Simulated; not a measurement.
# AlGa2N3: the cell at several levels of theory

Aim: relax AlGa2N3 as one 6-atom ordering (I-4m2) on the zincblende lattice with PBE and r2SCAN and see how far the functionals disagree on the cell. This is a trial cell built on a prototype, not taken from a measured structure, and it needn't be the compound's ground state.

The runs shown are made with an electronic-structure code. PAW datasets, plane waves, zero pressure. Computed, not measured; no magnetism was allowed, and the structure may never have been made.

### 1 The structure to begin with

This is the cell as the run starts from it, not yet at rest; its lengths are not the crystal's.

The symmetry is I-4m2 (No. 119, tetragonal); conventional cell a = 2.956 Å, c = 12.540 Å, 9.13 Å³ an atom. Al has 4 N at 1.81 Å; N has 2 Al at 1.81 Å and 2 Ga at 1.81 Å; Ga has 4 N at 1.81 Å; N has 4 Ga at 1.81 Å.

Structure file:

```
Al N Ga
1.0
    -1.47783    1.47783    6.26991
     1.47783   -1.47783    6.26991
     1.47783    1.47783   -6.26991
Al N Ga
1 3 2
Cartesian
  0.0000 0.0000 0.0000
  1.4778 0.0000 5.2249
  0.0000 1.4778 3.1350
  1.4778 0.0000 1.0450
  0.0000 0.0000 4.1799
  0.0000 0.0000 8.3599
```

### 2 PBE: cell and atoms

input.yaml

```yaml
crystal:
  lattice:
    - [-1.4778315949, 1.4778315949, 6.2699084533]
    - [1.4778315949, -1.4778315949, 6.2699084533]
    - [1.4778315949, 1.4778315949, -6.2699084533]
  atoms:
    - { symbol: Al, position: [0.0, 0.0, 0.0] }
    - { symbol: "N", position: [0.4166666667, 0.9166666667, 0.5] }
    - { symbol: Ga, position: [0.3333333333, 0.3333333333, 0.0] }
    - { symbol: "N", position: [0.75, 0.25, 0.5] }
    - { symbol: Ga, position: [0.6666666667, 0.6666666667, 0.0] }
    - { symbol: "N", position: [0.0833333333, 0.5833333333, 0.5] }
kpoints:
  mp_grid: { grid: [10, 10, 10] }
hamiltonian:
  xc: pbe
scf:
  occupations: { method: fermi_dirac, width: 0.02 }
relax:
  f_tol: 0.005
  cell: {}
```

Command:

```
$ dft run input.yaml --threads 4 --pin off --max-ram 6451MiB --backend cpu --events-out ev --progress --plain --runs-dir out
```

The runs that follow: r2SCAN: cell and atoms.

Q: Predict the outcome of this session. Wanted: for each run, a; c; volume; space group; SCF geometries.

The runs gave:

```
 level  a (Å)   c (Å)  volume (Å³/atom)  space group  SCF geometries
   PBE  3.185  13.470            11.385        I-4m2              10
r2SCAN  3.153  13.341            11.051        I-4m2               5
```

The first relaxation changed the volume by +24.7 % from the start. The volume runs from r2SCAN (least) to PBE (most), a spread of 3.0 %, or 1.0 % in length if all axes shared it alike.

Wall-clock times with 6 atoms in the input: PBE relaxation, 73 s; r2SCAN relaxation, 79 s. They ran on 4 threads of Arm Neoverse N1. The times give a sense of scale, and aren't a controlled comparison. The hosts were shared with other jobs. The program was a development build.
